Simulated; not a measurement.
Orderings of Nb3WC4 on the rock salt lattice

Level of theory: DFT PBE, scalar-relativistic, plane waves, PAW. All cells share a 420 eV cutoff and Γ-centred k meshes spaced about 0.3 Å⁻¹ or finer (0.25 for metals, 2π included). No spin polarisation.

All energies are static (0 K, no zero-point motion). Each row is a relaxed arrangement of Nb and W on shared sites of the rock salt type. The column n gives the unlike atoms among the 12 nearest shared sites, averaged over those sites; energies count from the lowest row.

```csv
row,space group,source,atoms,n (of 12),V (Å³/atom),gap on mesh (eV),ΔE (meV/atom)
1,R-3m (No. 166),invented,8,3.00,11.06,0,2.2
2,P4/mmm (No. 123),invented,8,4.00,11.06,0,?
3,Cmmm (No. 65),invented,8,5.00,11.05,0,0.0
4,Pm-3m (No. 221),invented,8,6.00,11.05,0,17.4
5,I4/mmm (No. 139),invented,8,6.00,11.05,0,6.1
```

The cell of row 2:

```
CELL_PARAMETERS angstrom
3.15394 0.00000 0.00000
0.00000 3.15394 0.00000
0.00000 0.00000 8.89485
ATOMIC_POSITIONS crystal
Nb 0.00000 0.00000 0.50000
Nb 0.50000 0.50000 0.75126
Nb 0.50000 0.50000 0.24874
W 0.00000 0.00000 0.00000
C 0.00000 0.00000 0.75290
C 0.00000 0.00000 0.24710
C 0.50000 0.50000 0.50000
C 0.50000 0.50000 0.00000
```

Q: Estimate the missing energy, and say where the row ranks.

A: 13.3 meV/atom, above row 5 and level, within the noise, with row 4. The count n alone doesn't order these rows. Rows 4 and 5 share n and still differ by 11.3 meV/atom, so farther pairs, strain or a change of electronic state count too. Row 2: Nb on a site of symmetry 4/mmm is surrounded by 6 C at 2.23–2.25 Å; around Nb on a site of symmetry 4mm lie 6 C at 2.21–2.23 Å, 4 W at 3.14 Å and 8 Nb at 3.15–3.16 Å; W has 6 C at 2.20–2.23 Å, 8 Nb at 3.14 Å and 4 W at 3.15 Å; around C on a site of symmetry 4mm lie 1 W at 2.20 Å and 5 Nb at 2.23–2.25 Å; 2 more sites not described.

The k mesh leaves some 4 meV/atom of noise in the energy of each metallic cell. Spin–orbit coupling, which can matter for W, is left out. The lowest form computed is outside the table: P6_3/mmc, 15 meV/atom below the lowest row. Only small cells were tried; in real samples the shared sites are often disordered. Some candidate types were left out of the draw beforehand, so a known form may be missing.

The five orderings lie close together: rows 1 and 3 can't be separated, while rows 2 and 4 sit clearly above them. Nb and W are chemically similar neighbours on this lattice. The lanthanide contraction keeps the 5d metal close in size to its 4d partner, and the nearly constant volume gives no sign that overall packing decides the order. In row 2 the carbon between the two metals along the long axis moves slightly towards W, as expected for the somewhat smaller atom.

The metallic character follows from the electron count. Group 5 and 6 carbides have more electrons than the bonding metal d–carbon p states can hold, and the surplus enters metal d states. W adds to this surplus, which weakens the preference for rock salt; WC itself favours trigonal-prismatic coordination. The lower hexagonal form probably reflects the same tendency. At carbide synthesis temperatures, mixing entropy could outweigh energy differences this small, so the static ranking doesn't contradict the known cubic solid solutions.

Wall times, where recorded: PBE cell relaxation (12 runs, 8 to 16 atoms), 12 s to 3.5 min each on one thread; PBE phonon run, 13 min on 3 threads. They ran on Arm Neoverse V2. Launch command of the longest: `dft run input.yaml --threads 3 --pin off --max-ram 7680MiB --backend cpu --events-out ev --progress --plain --runs-dir out`. The times give a sense of scale, and aren't a controlled comparison. The hosts were shared, so the times are rough. The program was a development build.
